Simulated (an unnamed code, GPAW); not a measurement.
# GeHCF with PBE in single-zeta orbitals from a Python script

These are simulated results from GPAW 26.7.0, not measurements. The cell was built from a prototype and was relaxed with r2SCAN in plane waves (unnamed code). It may be hypothetical. It is a single sheet, repeated along a and b, with vacuum along c. All runs are without spin polarisation.

In-plane lattice: a = 3.254 Å, b = 3.254 Å, γ = 120.0°; thickness between the outer nuclei 3.38 Å. Around C lie 1 H at 1.10 Å and 3 Ge at 1.96 Å; around Ge lie 1 F at 1.71 Å and 3 C at 1.96 Å; around H lie 1 C at 1.10 Å; around F lie 1 Ge at 1.71 Å.

The basis is minimal: single zeta, one radial function for each shell that the log's basis lists. It describes the filled bands fairly and the empty ones poorly.

Input script:

```python
import json
from ase import Atoms
from gpaw import GPAW, PW, FermiDirac

atoms = Atoms(['C', 'Ge', 'H', 'F'],
              cell=[[3.254016, -0.0, -0.0], [-1.627008, 2.81806, 0.0], [-0.0, 0.0, 30.336667]],
              scaled_positions=[[0.333333, 0.666667, 0.339512], [0.666667, 0.333333, 0.320706], [0.333333, 0.666667, 0.375718], [0.666667, 0.333333, 0.264332]],
              pbc=True)
calc = GPAW(mode='lcao', basis='sz(dzp)', h=0.2, xc='PBE', kpts={'size': (6, 6, 1), 'gamma': True},
            occupations=FermiDirac(0.02), maxiter=100, legacy_gpaw=True, txt='gpaw.txt')
atoms.calc = calc
res = {'energy': atoms.get_potential_energy(force_consistent=True)}
res['electrons'] = calc.get_number_of_electrons()
res['k'] = calc.get_ibz_k_points().tolist()
res['levels'] = [calc.get_eigenvalues(kpt=i).tolist() for i in range(len(res['k']))]
points = [[0.0, 0.0, 0.0], [0.5, 0.0, 0.0], [0.333333, 0.333333, 0.0]]
bands = calc.fixed_density(kpts=points, symmetry='off', txt='bands.txt')
res['points'] = [bands.get_eigenvalues(kpt=i).tolist() for i in range(len(points))]
json.dump(res, open('results.json', 'w'))
print('free energy (eV):', round(res['energy'], 5))
```

Command: `python run.py`.

The log gpaw.txt, trimmed of paths, versions and times, then the last line on the terminal. An iter line gives the energy in eV and the logarithms of the changes of orbitals (plane waves alone) and density (c: converged):

```
___ ___ ___ _ _ _
 |   |   |_  | | | |

 | | | | | . | | | |

 |__ |  _|___|_____|  26.7.0
 |___|_|

Input parameters:
  basis: sz(dzp)
  h: 0.2
  kpts: {gamma: True,
         size: (6, 6, 1)}
  maxiter: 100
  mode: lcao
  occupations: {fixmagmom: False,
                name: fermi-dirac,
                width: 0.02}
  xc: PBE

System changes: positions, numbers, cell, pbc, initial_charges, initial_magmoms

Initialize ...

species:
  C:
    name:    Carbon
    Z:       6.0
    valence: 4
    core:    2
    charge:  0.0  # [|e|]
    compensation charges:
      type: gauss
      rc: 0.20  # [Å]
      lmax: 2
    cutoffs:
      filter: 1.14  # [Å]
      core: 1.14  # [Å]
    projectors
    | kind |    occ | energy [eV] | rcut [Å] |

    |------|--------|-------------|----------|

    |   2s |  2.000 |     -13.751 |    0.635 |

    |   2p |  2.000 |      -5.284 |    0.635 |

    |    s |        |      13.461 |    0.635 |

    |    p |        |      21.927 |    0.635 |

    |    d |        |       0.000 |    0.635 |

    LCAO basis set for C:
      Name: sz(dzp)
      Number of radial functions: 2
      Number of spherical harmonics: 4
        l=0, rc=5.5469 Bohr: 2s-sz confined orbital
        l=1, rc=6.6719 Bohr: 2p-sz confined orbital
      Number of RI-basis functions 0

  Ge:
    name:    Germanium
    Z:       32.0
    valence: 4
    core:    28
    charge:  0.0  # [|e|]
    compensation charges:
      type: gauss
      rc: 0.32  # [Å]
      lmax: 2
    cutoffs:
      filter: 1.77  # [Å]
      core: 3.42  # [Å]
    projectors
    | kind |    occ | energy [eV] | rcut [Å] |

    |------|--------|-------------|----------|

    |   4s |  2.000 |     -11.726 |    1.005 |

    |   4p |  2.000 |      -3.896 |    1.005 |

    |    s |        |      15.485 |    1.005 |

    |    p |        |      23.315 |    1.005 |

    |    d |        |       0.000 |    1.005 |

    LCAO basis set for Ge:
      Name: sz(dzp)
      Number of radial functions: 2
      Number of spherical harmonics: 4
        l=0, rc=6.6406 Bohr: 4s-sz confined orbital
        l=1, rc=8.9688 Bohr: 4p-sz confined orbital
      Number of RI-basis functions 0

  H:
    name:    Hydrogen
    Z:       1.0
    valence: 1
    core:    0
    charge:  0.0  # [|e|]
    compensation charges:
      type: gauss
      rc: 0.15  # [Å]
      lmax: 2
    cutoffs:
      filter: 0.85  # [Å]
      core: 0.53  # [Å]
    projectors
    | kind |    occ | energy [eV] | rcut [Å] |

    |------|--------|-------------|----------|

    |   1s |  1.000 |      -6.494 |    0.476 |

    |    s |        |      20.717 |    0.476 |

    |    p |        |       0.000 |    0.476 |

    LCAO basis set for H:
      Name: sz(dzp)
      Number of radial functions: 1
      Number of spherical harmonics: 1
        l=0, rc=6.4219 Bohr: 1s-sz confined orbital
      Number of RI-basis functions 0

  F:
    name:    Fluorine
    Z:       9.0
    valence: 7
    core:    2
    charge:  0.0  # [|e|]
    compensation charges:
      type: gauss
      rc: 0.20  # [Å]
      lmax: 2
    cutoffs:
      filter: 1.14  # [Å]
      core: 0.74  # [Å]
    projectors
    | kind |    occ | energy [eV] | rcut [Å] |

    |------|--------|-------------|----------|

    |   2s |  2.000 |     -29.898 |    0.635 |

    |   2p |  5.000 |     -11.110 |    0.635 |

    |    s |        |      -2.687 |    0.635 |

    |    p |        |      16.102 |    0.635 |

    |    d |        |       0.000 |    0.635 |

    LCAO basis set for F:
      Name: sz(dzp)
      Number of radial functions: 2
      Number of spherical harmonics: 4
        l=0, rc=3.8594 Bohr: 2s-sz confined orbital
        l=1, rc=4.8750 Bohr: 2p-sz confined orbital
      Number of RI-basis functions 0

Reference energy: -60851.836915  # eV

Spin-paired calculation

Convergence criteria:
 Maximum [total energy] change in last 3 cyles: 0.0005 eV / valence electron
 Maximum integral of absolute [dens]ity change: 0.0001 electrons / valence electron
 Maximum integral of absolute [eigenst]ate change: 4e-08 eV^2 / valence electron
 Maximum number of scf [iter]ations: 100
 (Square brackets indicate name in SCF output, whereas a 'c' in
 the SCF output indicates the quantity has converged.)

Symmetries present (total): 1

  ( 1  0  0)
  ( 0  1  0)
  ( 0  0  1)

36 k-points: 6 x 6 x 1 Monkhorst-Pack grid + [1/12,1/12,0.000000]
20 k-points in the irreducible part of the Brillouin zone
       k-points in crystal coordinates                weights
   0:     0.00000000    0.00000000    0.00000000          1/36
   1:     0.00000000    0.16666667    0.00000000          2/36
   2:     0.00000000    0.33333333    0.00000000          2/36
   3:     0.00000000    0.50000000    0.00000000          1/36
   4:     0.16666667   -0.33333333    0.00000000          2/36
   5:     0.16666667   -0.16666667    0.00000000          2/36
   6:     0.16666667    0.00000000    0.00000000          2/36
   7:     0.16666667    0.16666667    0.00000000          2/36
   8:     0.16666667    0.33333333    0.00000000          2/36
   9:     0.16666667    0.50000000    0.00000000          2/36
          ...
  19:     0.50000000    0.50000000    0.00000000          1/36

Wave functions: LCAO
  Diagonalizer: Serial LAPACK
  Atomic Correction: dense with blas
  Data-type: complex

Occupation numbers: Fermi-Dirac:
  width: 0.0200  # eV

Eigensolver
   LCAO using direct dense diagonalizer

Densities:
  Coarse grid: 16*16*152 grid
  Fine grid: 32*32*304 grid
  Total Charge: 0.000000

Density mixing:
  Method: separate
  Backend: msr1
  Linear mixing parameter: 0.05
  old densities: 10
  Width of damping distribution: 1.1
  Damping of long wavelength oscillations: 20

Hamiltonian:
  XC and Coulomb potentials evaluated on a 32*32*304 grid
  Using the PBE Exchange-Correlation functional
  Interpolation: tri-quintic (5. degree polynomial)
  Poisson solver: FastPoissonSolver using
    Stencil: 8*3+1=25 point O(h^6) finite-difference Laplacian
    FFT axes: [np.int64(0), np.int64(1), np.int64(2)]
    FST axes: []

XC parameters: PBE with 2 nearest neighbor stencil

Total number of cores used: 1

Number of atoms: 4
Number of atomic orbitals: 13
Number of bands in calculation: 13
Number of valence electrons: 16
Bands to converge: occupied
Positions:
   0 C     -0.000002    1.878708   10.299662    ( 0.0000,  0.0000,  0.0000)
   1 Ge     1.627010    0.939352    9.729151    ( 0.0000,  0.0000,  0.0000)
   2 H     -0.000002    1.878708   11.398032    ( 0.0000,  0.0000,  0.0000)
   3 F      1.627010    0.939352    8.018952    ( 0.0000,  0.0000,  0.0000)

Unit cell:
           periodic     x           y           z      points  spacing
  1. axis:    yes    3.254016   -0.000000   -0.000000    16     0.1761
  2. axis:    yes   -1.627008    2.818060    0.000000    16     0.1761
  3. axis:    yes   -0.000000    0.000000   30.336667   152     0.1996

  Lengths:   3.254016   3.254016  30.336667
  Angles:   90.000000  90.000000 120.000005

Effective grid spacing dv^(1/3) = 0.1926

iter:   1   -19.829722        c
iter:   2   -19.334450        c -0.83
iter:   3   -17.360166        c -0.87
iter:   4   -17.309149        c -1.63
iter:   5   -17.281486        c -1.81
iter:   6   -17.277110        c -2.17
iter:   7   -17.277065c       c -3.09
iter:   8   -17.277023c       c -3.29
iter:   9   -17.277022c       c -4.04c

Converged after 9 iterations.

Energy contributions relative to reference atoms: (reference = -60851.836915)

Kinetic:        +46.828919
Potential:      -40.948731
External:        +0.000000
XC:             -23.803019
Entropy (-ST):   -0.000000
Local:           +0.645809
SIC:             +0.000000
--------------------------
Free energy:    -17.277022
Extrapolated:   -17.277022

Showing only first 2 kpts
 Kpt  Band  Eigenvalues  Occupancy
  0     6     -5.60372    2.00000
  0     7     -5.60061    2.00000
  0     8     -1.41102    0.00000
  0     9      0.90492    0.00000

  1     6     -6.25734    2.00000
  1     7     -5.81059    2.00000
  1     8     -0.13178    0.00000
  1     9      1.21038    0.00000

Fermi level: -3.33711

Gap: 4.190 eV
Transition (v -> c):
  (s=0, k=0, n=7, [0.00, 0.00, 0.00]) -> (s=0, k=0, n=8, [0.00, 0.00, 0.00])
No difference between direct/indirect transitions

free energy (eV): -17.27702
```

The gap in the log is over the mesh alone; results.json adds the listed points. PBE in single-zeta orbitals gives a gap of 4.19 eV. On the same cell, plane-wave PBE (unnamed code, 12×12×1 k points and the special points) gives a gap of 3.11 eV and r2SCAN a gap of 3.72 eV; on shared hosts these took about 15 and 33 core-seconds on the 4-atom cell. Semilocal gaps usually lie below measured ones.

The runs are scalar-relativistic, without spin-orbit coupling.
